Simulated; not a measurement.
All numbers below come from DFT PBE, scalar-relativistic, plane waves, PAW. Settings: cutoff 420 eV, Γ-centred meshes spaced at most about 0.3 Å⁻¹, and about 0.25 Å⁻¹ or finer for metals (2π included), Gaussian smearing. No spin polarisation in the final relaxations.

All energies are static (0 K, no zero-point motion).

Two relaxed structures of La4TaO:

A.

```
La Ta O
1.0
     6.62192    0.00000    0.00000
    -3.31096    5.73476    0.00000
     0.00000    0.00000    4.95439
La Ta O
4 1 1
Direct
  0.00000 0.00000 0.00000
  0.35224 0.17612 0.50000
  0.82388 0.17612 0.50000
  0.82388 0.64776 0.50000
  0.66667 0.33333 0.00000
  0.33333 0.66667 0.00000
```

B.

```
La Ta O
1.0
     5.39650    0.00000    0.00000
     0.00000    5.39650    0.00000
     0.00000    0.00000    9.32114
La Ta O
4 1 1
Direct
  0.50000 0.50000 0.81932
  0.50000 0.50000 0.18068
  0.50000 0.00000 0.50000
  0.00000 0.50000 0.50000
  0.50000 0.50000 0.50000
  0.00000 0.00000 0.00000
```

Task: Which form is favoured at zero pressure, and by what margin per atom?

Result: B is lower, by 24 meV/atom. A has space group P-6m2 (No. 187), 31.4 Å³/atom and no gap on its mesh; B has space group P4/mmm (No. 123), 45.2 Å³/atom and no gap. The shortest distance is 3.06 Å (La–Ta) in A and 2.70 Å (La–Ta) in B. The lower one is the more open, so pressure narrows the difference. Even the lower one lies +0.99 eV/atom against the reference forms of the elements (uncorrected), so neither is stable at this level. In A, around La on a site of symmetry -6m2 lie 6 La at 3.20 Å, 3 Ta at 3.82 Å and 3 O at 3.82 Å; Ta has 6 La at 3.06 Å, 3 La at 3.82 Å and 3 O at 3.82 Å; O has 3 La at 3.82 Å, 3 Ta at 3.82 Å and 12 La at 4.14 Å (long contacts); 1 more site not described. In B, around La on a site of symmetry 4mm lie 1 Ta at 2.98 Å, 1 La at 3.37 Å, 4 La at 4.02 Å and 4 O at 4.17 Å; Ta is surrounded by 4 La at 2.70 Å and 2 La at 2.98 Å; O has 8 La at 4.17 Å (long contacts); 1 more site not described. Both come from invented guesses. A third cell relaxed alike, in P-3m1, lies 1.31 eV/atom below the lower of the two.

Spin–orbit coupling, which can matter for Ta, is left out. Cells relaxed within their symmetry can be saddle points.

Run times: 3 of the runs behind this (PBE cell relaxation; inputs of 6 atoms) took 93 s to 2.5 min of wall time each, on one thread of Arm Neoverse V2. Launch command: `dft run input.yaml --threads 1 --pin off --max-ram 2560MiB --backend cpu --events-out ev --progress --plain --runs-dir out`. The hosts were shared, and the program was a development build.
